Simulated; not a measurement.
# BiF3-type LaBr3

Level of theory: DFT, PBE, scalar-relativistic, no spin polarisation; plane waves to 420 eV with PAW datasets, Γ-centred 8×8×8 mesh, 0.05 eV Gaussian smearing. The datasets are the program's generated set soft_2.

```
CELL_PARAMETERS angstrom
0.00000 3.79147 3.79147
3.79147 0.00000 3.79147
3.79147 3.79147 0.00000
ATOMIC_POSITIONS crystal
La 0.00000 0.00000 0.00000
Br 0.50000 0.50000 0.50000
Br 0.25000 0.25000 0.25000
Br 0.75000 0.75000 0.75000
```

This is a trial structure; measured cells of the compound in the Crystallography Open Database are in space group P63/m.

The cell has space group Fm-3m (read at 0.01 Å). In it the stress is -0.01, -0.01, -0.01, 0.00, 0.00, 0.00 GPa and the largest force component 0.000 eV/Å. Each change below starts from this cell, without further relaxation. Stress is in GPa, positive in compression, in the order xx, yy, zz, yz, xz, xy; energies are counted from the cell above.

Task: What happens when atom 1 (La) is moved by 0.12 Å along y?

Result: The energy changes by -2.6 meV per cell, and the force on it along the shift is 0.0402 eV/Å (−F/u = -0.33 eV/Å²). Stress: 0.15, 0.08, 0.15, 0.00, 0.00, 0.00.
```
atom  Fx (eV/Å)      Fy     Fz
 La1      0.000   0.040  0.000
 Br2      0.000  -0.233  0.000
 Br3      0.000   0.096  0.000
 Br4      0.000   0.096  0.000
```

Task: What happens when atom 3 (Br) is moved by 0.05 Å along y?

Result: The energy changes by 4.9 meV per cell, and the force on it along the shift is -0.196 eV/Å (−F/u = 3.92 eV/Å²). Stress: 0.01, 0.01, 0.01, 0.00, 0.30, 0.00. The gap on the mesh goes from 1.79 eV to 1.75 eV.
```
atom  Fx (eV/Å)      Fy     Fz
 La1      0.000   0.040  0.000
 Br2      0.000   0.110  0.000
 Br3      0.000  -0.196  0.000
 Br4      0.000   0.046  0.000
```
In a harmonic crystal the energy would rise by −½F·u = ½ × 3.92 × 0.05² eV = 4.9 meV, which matches.

Task: What stress follows from an engineering strain of 2 % in yy, atoms carried along?

Result: -0.98, -0.81, -0.98, 0.00, 0.00, 0.00 GPa; the energy changes by 5.7 meV per cell. The gap on the mesh goes from 1.79 eV to 1.69 eV.
The stress across the strain changes more than along it (C12 over C11 with clamped atoms), which a stable cubic crystal can't show: the cell is unstable or the mesh too coarse.
The change of the stress over the strain gives a clamped-atom stiffness of about 40 GPa for this component, a secant value that lies under the elastic constant in tension and over it in compression, by several per cent for each per cent of strain.
In a harmonic crystal the energy would rise by V(½Cε² − σ₀ε), with σ₀ the stress of the unstrained cell, = 5.6 meV, which matches.

Task: What stress follows from an engineering strain of -1 % in yz, atoms carried along?

Result: 0.00, 0.00, 0.00, 0.31, 0.00, 0.00 GPa; the energy changes by 1.1 meV per cell.
| atom | Fx (eV/Å) | Fy | Fz |
| --- | --- | --- | --- |
| La1 | 0.000 | 0.000 | 0.000 |
| Br2 | 0.000 | 0.000 | 0.000 |
| Br3 | -0.041 | 0.000 | 0.000 |
| Br4 | 0.041 | 0.000 | 0.000 |
The change of the stress over the strain gives a clamped-atom stiffness of about 31 GPa for this component.
In a harmonic crystal the energy would rise by V(½Cε² − σ₀ε), with σ₀ the stress of the unstrained cell, = 1.1 meV, which matches.

Task: All atoms and the cell are disturbed at random:
```
CELL_PARAMETERS angstrom
-0.00589 3.83087 3.79776
3.80301 0.03315 3.75872
3.78909 3.77791 0.04707
ATOMIC_POSITIONS crystal
La 0.00477 0.99576 0.99184
Br 0.51048 0.48965 0.50685
Br 0.24196 0.25870 0.25370
Br 0.74278 0.75589 0.74761
```
Give the energy change, the stress and the forces.

Result: 27.3 meV per cell; stress 0.67, 0.55, 0.59, -0.53, 0.04, 0.18 GPa.
```tsv
atom	Fx (eV/Å)	Fy	Fz
La1	0.070	-0.172	-0.010
Br2	0.255	-0.260	0.003
Br3	-0.153	0.174	-0.018
Br4	-0.172	0.258	0.025
```

Task: All atoms and the cell are disturbed at random:
```
CELL_PARAMETERS angstrom
0.01832 3.73448 3.72726
3.77339 -0.04111 3.78669
3.75951 3.78002 -0.02723
ATOMIC_POSITIONS crystal
La 0.99499 0.99872 0.99819
Br 0.49736 0.50176 0.49811
Br 0.26493 0.24780 0.25653
Br 0.74272 0.75173 0.74716
```
Give the energy change, the stress and the forces.

Result: 42.9 meV per cell; stress 1.10, 1.14, 1.11, 1.00, 0.43, 0.35 GPa. The gap on the mesh goes from 1.79 eV to 1.78 eV.
| atom | Fx (eV/Å) | Fy | Fz |
| --- | --- | --- | --- |
| La1 | -0.022 | 0.075 | 0.030 |
| Br2 | 0.076 | 0.202 | 0.136 |
| Br3 | -0.164 | -0.418 | -0.270 |
| Br4 | 0.111 | 0.142 | 0.105 |

Kohn–Sham gaps of semilocal functionals lie under measured ones, often by a third or more. Spin–orbit coupling, which matters for such heavy elements, is left out. A displaced or strained copy of the relaxed cell lay 0.6 meV/atom lower, so the structure isn't a true minimum at this level.

Timing: 7 timed runs behind this (PBE single point; inputs of 4 atoms) needed 3.4 to 21 s of wall time each (median 7.5 s), on 2 threads of Arm Neoverse V2. Launch command: `dft run input.yaml --threads 2 --pin off --max-ram 2662MiB --backend cpu --events-out ev --progress --plain --runs-dir out`. The hosts were shared, and the program was a development build.
